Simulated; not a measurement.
**Energy ranking of ScGa₃As₂ structures**

The calculation used DFT PBE, scalar-relativistic, plane waves, PAW. All cells share a 420 eV cutoff and Γ-centred k meshes spaced at most about 0.3 Å⁻¹ (about 0.25 or finer for metals, 2π included). No spin polarisation.

Energies over the elements count from the elements' standard structures at the same level, with no fitted energy shifts.

Temperature and zero-point effects are left out. Only the structures computed here compete, so a lower one can exist. The reference form of As is held partly by dispersion forces, which this level lacks.

Invented guesses were relaxed alike, and ends that match in structure were merged. ΔE counts from the first row. Coordination counts As atoms around Ga and Sc (those within 1.25 times the shortest such distance or 1.15 times the sum of covalent radii, 1.27 where that leaves under three; a plus sign parts nearer from farther groups; the shortest distance is added where it exceeds 1.18 times the sum of covalent radii; a slash parts the counts of unlike sites). The ends were matched against large subsets of the Crystallography Open Database and the Materials Project, so a missing match doesn't prove that a structure is unreported.

| # | reached from | type and space group | atoms | Å³/atom | coordination | ΔE (meV/atom) | gap on mesh (eV) | in databases |
| --- | --- | --- | --- | --- | --- | --- | --- | --- |
| 1 | Li3YSb2 type (P-3m1) | P-3m1 (No. 164) | 6 | 21.1 | Sc 6, Ga 3/6 from 3.9 Å | 0 | 0.00 | no match |
| 2 | Ti2CuSb3 type (P-4m2) | P-4m2 (No. 115) | 6 | 19.0 | Sc 4, Ga 4 from 2.9 Å/1+4 | 36 | 0.00 | no match |
| 3 | random cell | P4mm (No. 99) | 6 | 22.2 | Sc 4, Ga 1+1/4 | 246 | 0.00 | no match |
| 4 | random cell | P6/mmm (No. 191) | 6 | 20.3 | Sc 12 from 4.0 Å, Ga 2/6 from 2.9 Å | 457 | 0.00 | no match |

The lowest: Space group P-3m1 (No. 164), trigonal, a = 3.915 Å, c = 9.530 Å. Sc is surrounded by 6 As at 2.78 Å, 6 Ga at 3.74 Å and 6 Sc at 3.92 Å; around Ga on a site of symmetry 3m lie 3 As at 2.64 Å and 3 Ga at 2.88 Å; Ga on a site of symmetry -3m has 6 Ga at 2.88 Å; As has 3 Ga at 2.64 Å and 3 Sc at 2.78 Å. Its energy over the elements is −0.39 eV/atom. It lies below the elements, which doesn't yet make it stable against other compounds or structures. An observed structure of this formula, if there is one, may be missing.

```cif
data_structure
_symmetry_space_group_name_H-M 'P-3m1'
_symmetry_Int_Tables_number 164
_cell_length_a 3.9154
_cell_length_b 3.9154
_cell_length_c 9.5303
_cell_angle_alpha 90.000
_cell_angle_beta 90.000
_cell_angle_gamma 120.000
_cell_volume 126.53
loop_
_atom_site_label
_atom_site_type_symbol
_atom_site_symmetry_multiplicity
_atom_site_Wyckoff_symbol
_atom_site_fract_x
_atom_site_fract_y
_atom_site_fract_z
_atom_site_occupancy
Sc1 Sc 1 a 0.00000 0.00000 0.00000 1
Ga1 Ga 2 d 0.33333 0.66667 0.68706 1
Ga2 Ga 1 b 0.00000 0.00000 0.50000 1
As1 As 2 d 0.33333 0.66667 0.17008 1
```

The second: Space group P-4m2 (No. 115), tetragonal, a = 4.080 Å, c = 6.866 Å. Around Sc lie 8 Ga at 2.89–2.99 Å and 4 As at 2.93 Å; Ga on a site of symmetry 2mm has 1 As at 2.57 Å, 4 As at 2.89 Å, 2 Ga at 2.99 Å and 2 Sc at 2.99 Å; around Ga on a site of symmetry -4m2 lie 4 Sc at 2.89 Å, 4 As at 2.93 Å and 4 Ga at 2.99 Å; As is surrounded by 1 Ga at 2.57 Å, 6 Ga at 2.89–2.93 Å and 2 Sc at 2.93 Å. Counting As atoms around Ga and Sc, the first has Sc 6, Ga 3/6 from 3.9 Å and the second has Sc 4, Ga 4 from 2.9 Å/1+4. Cells relaxed within their symmetry can be saddle points. Some structure types and database cells were kept out of the candidates from the start, so a known form may be missing.
